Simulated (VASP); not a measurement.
# SrCl2 (a cell with a defect) in VASP: density of states with PBE

Aim: the density of states of SrCl2 (a cell with a defect) with PBE.

All numbers are computed with VASP 6.6.1; they aren't measurements. Logs are shortened: lines on timing, memory, paths and dates and some standing lists are left out, and cuts for length are marked.

### 1 Starting point

The cell holds a defect, 3 atoms: a = 4.488 Å, b = 4.465 Å, c = 6.309 Å, α = 69.38°, β = 69.19°, γ = 90.23°.

The cell was built by a generator and needn't be a form met in nature.

### 2 Density of states, PBE

POSCAR

```
SrCl2
1.0
   -0.0090730000      4.4883280000     -0.0025780000
    4.4648540000     -0.0090730000      0.0006770000
    2.2270650000      2.2427680000     -5.4598560000
Sr Cl
1 2
Direct
    0.1593560000      0.1148430000      0.7855460000
    0.4184010000      0.3990290000      0.2972390000
    0.6234800000      0.6107610000      0.7849890000
```

INCAR.step1

```
SYSTEM = SrCl2
PREC = Accurate
ENCUT = 520
EDIFF = 1E-6
ISMEAR = -1
SIGMA = 0.1
LREAL = .False.
LASPH = .True.
NELM = 80
ALGO = Normal
ISIF = 2
LWAVE = .False.
LCHARG = .True.
GGA = PE
NBANDS = 19
```

KPOINTS.step1

```
Automatic mesh
0
Gamma
  4 4 4
  0 0.5 0
```

INCAR.step2

```
SYSTEM = SrCl2
PREC = Accurate
ENCUT = 520
EDIFF = 1E-6
ISMEAR = -5
SIGMA = 0.1
LREAL = .False.
LASPH = .True.
NELM = 80
ALGO = Normal
ISIF = 2
LWAVE = .False.
LCHARG = .False.
GGA = PE
LORBIT = 11
NEDOS = 2001
ICHARG = 11
```

KPOINTS.step2

```
Automatic mesh
0
Gamma
  6 6 6
  0 0 0
```

Potentials or basis: VASP PAW PBE potentials, release 64 (Sr_sv, Cl).

The run is started by

```console
$ cat potpaw_PBE.64/Sr_sv/POTCAR potpaw_PBE.64/Cl/POTCAR > POTCAR
$ cp INCAR.step1 INCAR
$ cp KPOINTS.step1 KPOINTS
$ mpirun -np 1 vasp_std > vasp.out
$ cp INCAR.step2 INCAR
$ cp KPOINTS.step2 KPOINTS
$ mpirun -np 1 vasp_std > vasp.out
```

OUTCAR:

```text
SYSTEM = SrCl2
   PREC = Accurate
   ENCUT = 520
   EDIFF = 1E-6
   ISMEAR = -5
   LREAL = .False.
   LASPH = .True.
   NELM = 80
   ISIF = 2
   GGA = PE
   LORBIT = 11
   ICHARG = 11

 ion  position               nearest neighbor table
   1  0.159  0.115  0.786-   2 2.67   3 3.03   3 3.07   3 3.28   3 3.29
   2  0.418  0.399  0.297-   1 2.67
   3  0.623  0.611  0.785-   1 3.03   1 3.07   1 3.28   1 3.29

  LATTYP: Found a triclinic cell.
 ALAT       =     4.4883379107
 B/A-ratio  =     1.4133760741
 C/A-ratio  =     1.4048452158
 COS(alpha) =     0.0017375242
 COS(beta)  =     0.3534803167
 COS(gamma) =     0.7103788198

  Lattice vectors:

 A1 = (  -0.0090730000,   4.4883280000,  -0.0025780000)
 A2 = (  -4.4739270000,   4.4974010000,  -0.0032550000)
 A3 = (   2.2287160000,   2.2364870000,   5.4579550000)

Analysis of symmetry for initial positions (statically):
=====================================================================
 Subroutine PRICEL returns:
 Original cell was already a primitive cell.

 Routine SETGRP: Setting up the symmetry group for a
 triclinic supercell.

 Subroutine GETGRP returns: Found  1 space group operations
 (whereof  1 operations were pure point group operations)
 out of a pool of  2 trial point group operations.

The static configuration has the point symmetry C_1 .

Analysis of symmetry for dynamics (positions and initial velocities):
=====================================================================
 Subroutine PRICEL returns:
 Original cell was already a primitive cell.

 Routine SETGRP: Setting up the symmetry group for a
 triclinic supercell.

 Subroutine GETGRP returns: Found  1 space group operations
 (whereof  1 operations were pure point group operations)
 out of a pool of  2 trial point group operations.

The dynamic configuration has the point symmetry C_1 .

 Subroutine INISYM returns: Found  1 space group operations
 (whereof  1 operations are pure point group operations),
 and found     1 'primitive' translations

----------------------------------------------------------------------------------------

                                     Primitive cell

  volume of cell :     109.3945

  direct lattice vectors                    reciprocal lattice vectors
    -0.009073000  4.488328000 -0.002578000     0.000438952  0.222853686  0.091721593
     4.464854000 -0.009073000  0.000677000     0.223958633  0.000505315  0.091559876
     2.227065000  2.242768000 -5.459856000     0.000027563 -0.000105163 -0.183186969

  length of vectors
     4.488337911  4.464863270  6.308712575     0.240991305  0.241952341  0.183187001

  position of ions in fractional coordinates (direct lattice)
     0.159356000  0.114843000  0.785546000
     0.418401000  0.399029000  0.297239000
     0.623480000  0.610761000  0.784989000

  ion indices of the primitive-cell ions
   primitive index   ion index
                 1           1
                 2           2
                 3           3

----------------------------------------------------------------------------------------

 KPOINTS: Automatic mesh

Automatic generation of k-mesh.
 Grid dimensions read from file:
 generate k-points for:    6    6    6

 Generating k-lattice:

  Cartesian coordinates                     Fractional coordinates (reciprocal lattice)
     0.000073159  0.037142281  0.015286932     0.166666667  0.000000000  0.000000000
     0.037326439  0.000084219  0.015259979    -0.000000000  0.166666667 -0.000000000
     0.000004594 -0.000017527 -0.030531162     0.000000000 -0.000000000  0.166666667

  Length of vectors
     0.040165217  0.040325390  0.030531167

  Shift w.r.t. Gamma in fractional coordinates (k-lattice)
     0.000000000  0.000000000  0.000000000

 TETIRR: Found    648 inequivalent tetrahedra from     1296

 Subroutine IBZKPT returns following result:
 ===========================================

 Found    112 irreducible k-points:

 Following reciprocal coordinates:
            Coordinates               Weight
  0.000000  0.000000  0.000000      1.000000
  0.166667 -0.000000  0.000000      2.000000
  0.333333  0.000000 -0.000000      2.000000
  0.500000  0.000000  0.000000      1.000000
  0.000000  0.166667 -0.000000      2.000000
  0.166667  0.166667 -0.000000      2.000000
[... 16 lines left out ...]
  0.333333  0.000000  0.166667      2.000000
  0.500000  0.000000  0.166667      2.000000
 [... further k-points ...]
   k-points           NKPTS =    112   k-points in BZ     NKDIM =    112   number of bands    NBANDS=     16
   number of dos      NEDOS =   2001   number of ions     NIONS =      3
   total plane-waves  NPLWV =  62208
   dimension x,y,z NGX =    36 NGY =   36 NGZ =   48
   dimension x,y,z NGXF=    72 NGYF=   72 NGZF=   96
   ions per type =               1   2
   NGX,Y,Z   is equivalent  to a cutoff of  13.33, 13.40, 12.65 a.u.
   NGXF,Y,Z  is equivalent  to a cutoff of  26.67, 26.81, 25.30 a.u.
 SYSTEM =  SrCl2
   PREC   = accura    normal or accurate (medium, high low for compatibility)
   ISTART =      0    job   : 0-new  1-cont  2-samecut
   ICHARG =     11    charge: 1-file 2-atom 10-const
   ISPIN  =      1    spin polarized calculation?
   LNONCOLLINEAR =      F non collinear calculations
   LSORBIT =      F    spin-orbit coupling
   LASPH  =      T    aspherical Exc in radial PAW
   ENCUT  =  520.0 eV  38.22 Ry    6.18 a.u.   8.35  8.30 11.73*2*pi/ulx,y,z
   NELM   =     80;   NELMIN=  2; NELMDL=  0     # of ELM steps
   EDIFF  = 0.1E-05   stopping-criterion for ELM
   LREAL  =      F    real-space projection
   EDIFFG = 0.1E-04   stopping-criterion for IOM
   NSW    =      0    number of steps for IOM
   IBRION =     -1    ionic relax: 0-MD 1-quasi-New 2-CG
   NFREE  =      0    steps in history (QN), initial steepest desc. (CG)
   ISIF   =      2    stress and relaxation
   ISYM   =      2    0-nonsym 1-usesym 2-fastsym
   POTIM  = 0.5000    time-step for ionic-motion
   TEBEG  =    0.0;   TEEND  =   0.0 temperature during run
   PSTRESS=    0.0 pullay stress
   NELECT =      24.0000    total number of electrons
   NUPDOWN=      -1.0000    fix difference up-down
   EMIN   =  10.00;   EMAX   =-10.00  energy-range for DOS
   EFERMI =   0.00;   METHOD = LEGACY
   ISMEAR =    -5;   SIGMA  =   0.10  broadening in eV -4-tet -1-fermi 0-gaus
   EFERMI_NEDOS =   21; number of points for ismear=-14 and -15
   IALGO  =     38    algorithm
   IMIX   =      4    mixing-type and parameters
     AMIX     =   0.40;   BMIX     =  1.00
     AMIX_MAG =   1.60;   BMIX_MAG =  1.00
  volume/ion in A,a.u.               =      36.46       246.08
  Fermi-wavevector in a.u.,A,eV,Ry     =   0.987370  1.865859 13.264323  0.974900
  Thomas-Fermi vector in A             =   2.118819
   LORBIT       =     11    0 simple, 1 ext, 2 COOP (PROOUT), +10 PAW based schemes
   GGA     = PE    functional components
   LHFCALC =     F    Hartree Fock is set to
   AEXX    =    0.0000 exact exchange contribution
   IVDW    =     0    specifies the selected vdW correction
   LEPSILON=     F    determine dielectric tensor
   LRPA    =     F    only Hartree local field effects (RPA)
 non-spin polarized calculation
 Fermi weights with tetrahedron method with Bloechl corrections
  energy-cutoff  :      520.00
  volume of cell :      109.39
 maximum number of plane-waves:      2989
 NGX is ok and might be reduce to    36

 number of electron      23.9999999 magnetization

 Free energy of the ion-electron system (eV)
  ---------------------------------------------------
  ext. energy  EPLUGINS =         0.00000000
  ---------------------------------------------------
  free energy    TOTEN  =       -11.28720166 eV

  energy without entropy =      -11.28720166  energy(sigma->0) =      -11.28720166

 E-fermi :  -0.3314     XC(G=0):  -7.1909

 val. band max:       -0.3382080182   @ k =   0.0000   0.0000   0.0000
 cond. band min:       2.6594919816   @ k =   0.0000   0.0000   0.0000
 fundamental gap:      2.9976999997
 Fermi energy:        -0.3313620395

 k-point     1 :       0.0000    0.0000    0.0000
  band No.  band energies     occupation
      1     -35.0436      2.00000
      2     -17.0420      2.00000
      3     -17.0316      2.00000
      4     -17.0190      2.00000
      5     -14.4306      2.00000
      6     -12.8894      2.00000
[... 8 lines left out ...]
     15       4.8901      0.00000
     16       5.0003      0.00000

 k-point     2 :       0.1667   -0.0000    0.0000
  band No.  band energies     occupation
      1     -35.0429      2.00000
      2     -17.0699      2.00000
      3     -17.0414      2.00000
      4     -17.0169      2.00000
      5     -14.3777      2.00000
      6     -12.8812      2.00000
[... 8 lines left out ...]
     15       5.1573      0.00000
     16       5.2802      0.00000

 k-point     3 :       0.3333    0.0000   -0.0000
  band No.  band energies     occupation
      1     -35.0416      2.00000
      2     -17.1414      2.00000
      3     -17.0419      2.00000
      4     -17.0122      2.00000
      5     -14.2743      2.00000
      6     -12.8651      2.00000
[... 8 lines left out ...]
     15       5.1892      0.00000
     16       5.6354      0.00000
[... 362 lines left out ...]
 k-point    23 :       0.3333    0.0000    0.1667
  band No.  band energies     occupation
      1     -35.0416      2.00000
      2     -17.1414      2.00000
      3     -17.0394      2.00000
      4     -17.0117      2.00000
      5     -14.2769      2.00000
      6     -12.8702      2.00000
[... 8 lines left out ...]
     15       5.3964      0.00000
     16       5.6920      0.00000

 k-point    24 :       0.5000    0.0000    0.1667
  band No.  band energies     occupation
      1     -35.0410      2.00000
      2     -17.1755      2.00000
      3     -17.0419      2.00000
      4     -17.0097      2.00000
      5     -14.2223      2.00000
      6     -12.8614      2.00000
[... 8 lines left out ...]
     15       5.4663      0.00000
     16       5.6508      0.00000

 [... further k-points ...]

------------------------ aborting loop because EDIFF is reached ----------------------------------------

  FORCE on cell =-STRESS in cart. coord.  units (eV):
  Direction    XX          YY          ZZ          XY          YZ          ZX
  --------------------------------------------------------------------------------------
  -------------------------------------------------------------------------------------
  Total       -2.0473910     -2.1193461      3.2053463      0.0940321     -0.6543667     -0.5745447
  in kB      -29.9858162    -31.0396623     46.9450761      1.3771819     -9.5837684     -8.4147056
  external PRESSURE =      -4.6934675 kB  Pullay stress =       0.0000000 kB

 VOLUME and BASIS-vectors are now :
 -----------------------------------------------------------------------------
  energy-cutoff  :      520.00
  volume of cell :      109.39
      direct lattice vectors                 reciprocal lattice vectors
    -0.009073000  4.488328000 -0.002578000     0.000438952  0.222853686  0.091721593
     4.464854000 -0.009073000  0.000677000     0.223958633  0.000505315  0.091559876
     2.227065000  2.242768000 -5.459856000     0.000027563 -0.000105163 -0.183186969

 POSITION                                       TOTAL-FORCE (eV/Angst)
 -----------------------------------------------------------------------------------
      2.26077      2.47600     -4.28930        -0.042257     -0.067665     -0.152917
      2.43978      2.54094     -1.62369         0.109142      0.109711     -1.200137
      4.46952      4.55339     -4.28712        -0.066885     -0.042046      1.353055
 -----------------------------------------------------------------------------------
    total drift:                                0.000045      0.000029      0.000050

  FREE ENERGIE OF THE ION-ELECTRON SYSTEM (eV)
  ---------------------------------------------------
  free  energy   TOTEN  =       -11.2872016628 eV

  energy  without entropy=      -11.2872016628  energy(sigma->0) =      -11.28720166

 total charge

# of ion       s       p       d       tot
------------------------------------------
    1        1.999   5.756   0.158   7.913
    2        1.600   3.550   0.000   5.150
    3        1.593   3.554   0.000   5.147
--------------------------------------------------
tot          5.191  12.861   0.158  18.210
```

Wall time 81 s (1 thread of Intel Xeon 6975P-C (Granite Rapids), shared host); peak memory 0.35 GiB.

What came out:

| Property | Result |
| --- | --- |
| Valence electrons inside the program's atomic spheres | Sr 7.91; Cl 5.15 |

States per cell in windows of 1 eV (zero at the valence-band top; states under -8 eV left out):
| from (eV) | total | Cl2_p | Cl3_p | Sr1_d | Sr1_s | Sr1_p | Cl3_s |
| --- | --- | --- | --- | --- | --- | --- | --- |
| -8.0 | 0.00 | 0.00 | 0.00 | 0.00 | 0.00 | 0.00 | 0.00 |
| -7.0 | 0.00 | 0.00 | 0.00 | 0.00 | 0.00 | 0.00 | 0.00 |
| -6.0 | 0.00 | 0.00 | 0.00 | 0.00 | 0.00 | 0.00 | 0.00 |
| -5.0 | 0.00 | 0.00 | 0.00 | 0.00 | 0.00 | 0.00 | 0.00 |
| -4.0 | 0.98 | 0.05 | 0.47 | 0.01 | 0.01 | 0.01 | 0.00 |
| -3.0 | 4.87 | 0.44 | 2.36 | 0.06 | 0.01 | 0.04 | 0.00 |
| -2.0 | 1.49 | 0.81 | 0.04 | 0.02 | 0.00 | 0.00 | 0.00 |
| -1.0 | 4.50 | 2.23 | 0.61 | 0.06 | 0.01 | 0.02 | 0.01 |
| 0.0 | 0.00 | 0.00 | 0.00 | 0.00 | 0.00 | 0.00 | 0.00 |
| 1.0 | 0.00 | 0.00 | 0.00 | 0.00 | 0.00 | 0.00 | 0.00 |
| 2.0 | 0.00 | 0.00 | 0.00 | 0.00 | 0.00 | 0.00 | 0.00 |
| 3.0 | 0.56 | 0.01 | 0.01 | 0.12 | 0.02 | 0.00 | 0.01 |
| 4.0 | 2.38 | 0.03 | 0.07 | 0.64 | 0.06 | 0.03 | 0.03 |
| 5.0 | 5.04 | 0.14 | 0.13 | 1.77 | 0.07 | 0.07 | 0.04 |
| 6.0 | 0.02 | 0.00 | 0.00 | 0.01 | 0.00 | 0.00 | 0.00 |
| 7.0 | 0.00 | 0.00 | 0.00 | 0.00 | 0.00 | 0.00 | 0.00 |
